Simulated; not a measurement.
# Notes on RbGaH2

```xyz
8
Lattice="3.3407 5.4945 0.0000 3.3407 -5.4945 0.0000 2.0754 0.0000 -4.8892" Properties=species:S:1:pos:R:3 pbc="T T T"
Ga    4.8972    5.4582   -3.6669
Ga    3.8595   -5.4582   -1.2223
Rb    4.8972   -1.5967   -3.6669
Rb    3.8595    1.5967   -1.2223
H     3.0871    1.0989   -4.4394
H     6.7073    1.0989   -2.8944
H     5.6697   -1.0989   -0.4498
H     2.0494   -1.0989   -1.9948
```

Method: r2SCAN, no spin polarisation; PAW, plane waves to 500 eV, 5×5×6 Γ-centred mesh, fermi-dirac occupations (width 0.1 eV), atoms fixed.

Question: Where is the largest force?

Answer: The largest is on H5 (and as large on other atoms): 0.61 eV/Å, components (-0.36, -0.48, -0.10). It makes 47° with the line to a nearest neighbour, Ga2 at 2.04 Å.

Question: What do density and ELF say about some of the short contacts?

Answer: Ga–H at 2.04 Å: least valence density 0.33 e/Å³ and ELF 0.54 there. Rb–H at 3.28 Å: least valence density 0.03 e/Å³ and ELF 0.02 there, so no covalent bond. Rb–Ga at 3.69 Å: least valence density 0.05 e/Å³ and ELF 0.04 there. Both are smooth PAW fields, read partly inside the augmentation spheres.

Question: Is the cell too large or too small?

Answer: The pressure is -0.5 GPa (compression positive), so with the atoms held at these fractions the cell is close to zero pressure. The principal stresses -2.7, -1.5, 2.7 GPa differ, so its shape would change too.

Question: Is it stable against the elements?

Answer: 0.40 eV an atom against the elements' usual phases (free molecules for gases, crystals otherwise, with no correction for O₂ or N₂), so at this geometry it isn't bound against them. Relaxing would lower it.

Question: Is there a gap?

Answer: It is a metal, with about 4.1 states/eV a cell as the mean within 0.25 eV of the Fermi level, mostly Ga p (46 %), H s (22 %) and Ga s (13 %).

Origin: a known structure type with other elements, at an estimated volume, so it need not be a known compound.

The run behind this (8 atoms in its input) took 97 s on one thread (processor not recorded). The program was a development build.
